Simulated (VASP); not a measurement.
Write the native input for VASP 6.6.1 that does the following.

```yaml
Task: relaxation of the atoms
Functional: PBE
Dispersion: D3(BJ)
Potentials_or_basis: VASP PAW PBE potentials, release 64 (O, H)
Cutoff: 450 eV
k_mesh: 1 × 1 × 1
Occupations: gaussian, width 0.005 eV
Spin: collinear spin, ferromagnetic start
Starting_moments: "[1.0, 0.0] μB"
Further_INCAR_settings: ALGO = Normal; EDIFF = 1e-06; ISYM = 0; AMIX = 0.2; BMIX = 0.0001; IBRION = 2; EDIFFG = -0.01; NSW = 80
```

The structure of OH lies in POSCAR:

```
HO
1.0
   14.0000000000      0.0000000000      0.0000000000
    0.0000000000     14.5000000000      0.0000000000
    0.0000000000      0.0000000000     15.0000000000
O H
1 1
Direct
    0.4876409400      0.4989812700      0.4718489100
    0.5123590600      0.5010187300      0.5281510900
```

One way to write it, as run:

INCAR

```
SYSTEM = HO
  PREC = Accurate
  ENCUT = 450
  EDIFF = 1E-6
  ISMEAR = 0
  SIGMA = 0.005
  LREAL = .FALSE.
  LASPH = .TRUE.
  NELM = 200
  ALGO = Normal
  ISIF = 2
  LWAVE = .FALSE.
  LCHARG = .FALSE.
  ISPIN = 2
  MAGMOM = 1 0
  LORBIT = 11
  GGA = PE
  IVDW = 12
  IBRION = 2
  NSW = 80
  EDIFFG = -0.01
  AMIX = 0.2
  BMIX = 1E-4
  AMIX_MAG = 0.8
  BMIX_MAG = 1E-4
  ISYM = 0
```

KPOINTS

```
regular mesh
0
G
  1 1 1
  0 0 0
```

Potentials or basis: VASP PAW PBE potentials, release 64 (O, H).

Launch:

```bash
$ cat potpaw_PBE.64/O/POTCAR potpaw_PBE.64/H/POTCAR > POTCAR
$ mpirun -np 2 vasp_gam > vasp.out
```

Results of the run:

```
Energy gained by relaxing                             : 73.9 meV/atom
Ionic steps                                           : 17
Largest force after relaxing                          : 0.006 eV/Å
Gap between the frontier levels                       : 0.92 eV
Net moment                                            : 1.00 μB per cell
Site moments                                          : O +0.77; H -0.01 μB
Valence electrons inside the program's atomic spheres : O 4.86; H 0.72
Dispersion energy per atom                            : -0.002 eV
```

Run time: 18 min on 2 MPI ranks on Intel(R) Xeon(R) 6975P-C (Granite Rapids), on a shared host, peak memory 1.4 GiB a rank.
